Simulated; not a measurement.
Computed with an electronic-structure code, DFT PBE, scalar-relativistic, plane waves, PAW. All cells share a 420 eV cutoff and Γ-centred k meshes spaced at most about 0.3 Å⁻¹ (about 0.25 or finer for metals, 2π included). No spin polarisation.

Each guess is relaxed in cell and atoms at zero pressure, on a coarse mesh first where it starts far from rest and then on a converged one. The steps can't lower the symmetry of the start, but it can rise. Energies are static (0 K, no zero-point motion).

Two unrelaxed guesses for InGa3N4:

A.

Space group P-43m (No. 215). a = 4.964 Å, b = 4.964 Å, c = 4.964 Å, α = 90.00°, β = 90.00°, γ = 90.00°
```
atom  site  symmetry       x       y       z
  In    1a      -43m  0.0000  0.0000  0.0000
  Ga    3c     -42.m  0.5000  0.0000  0.5000
   N    4e       .3m  0.7500  0.2500  0.2500
```

B.

Space group P4/mmm (No. 123). a = 3.510 Å, b = 3.510 Å, c = 9.927 Å, α = 90.00°, β = 90.00°, γ = 90.00°
```tsv
atom	site	symmetry	x	y	z
In	1b	4/mmm	0.0000	0.0000	0.5000
Ga	1a	4/mmm	0.0000	0.0000	0.0000
Ga	2h	4mm	0.5000	0.5000	0.2500
N	2g	4mm	0.0000	0.0000	0.7500
N	1c	4/mmm	0.5000	0.5000	0.0000
N	1d	4/mmm	0.5000	0.5000	0.5000
```

Task: Which guess leads to the lower structure, and by how much?

Result: A ends lower, by 0.43 eV/atom. A: P-43m at 15.3 Å³/atom → P-43m at 12.8 Å³/atom; B: P4/mmm at 15.3 Å³/atom → P4/mmm at 10.7 Å³/atom. Counting N atoms around Ga and In (those within 1.25 times the shortest such distance or 1.15 times the sum of covalent radii), the end of A has In 4, Ga 4 and the end of B has In 6, Ga 6. End of A. Conventional cell: a = 4.673 Å. Around In lie 4 N at 2.14 Å; Ga is surrounded by 4 N at 1.99 Å; around N lie 3 Ga at 1.99 Å and 1 In at 2.14 Å. End of B. Conventional cell: a = 3.126 Å, c = 8.760 Å. In is surrounded by 6 N at 2.21–2.33 Å; around Ga on a site of symmetry 4mm lie 1 N at 2.06 Å and 5 N at 2.21–2.32 Å; around N on a site of symmetry 4/mmm lie 2 Ga at 2.06 Å and 4 Ga at 2.21 Å; 3 more sites not described.

Cells without such a test can be saddle points. Shaken at random and relaxed again, the end of A came back.
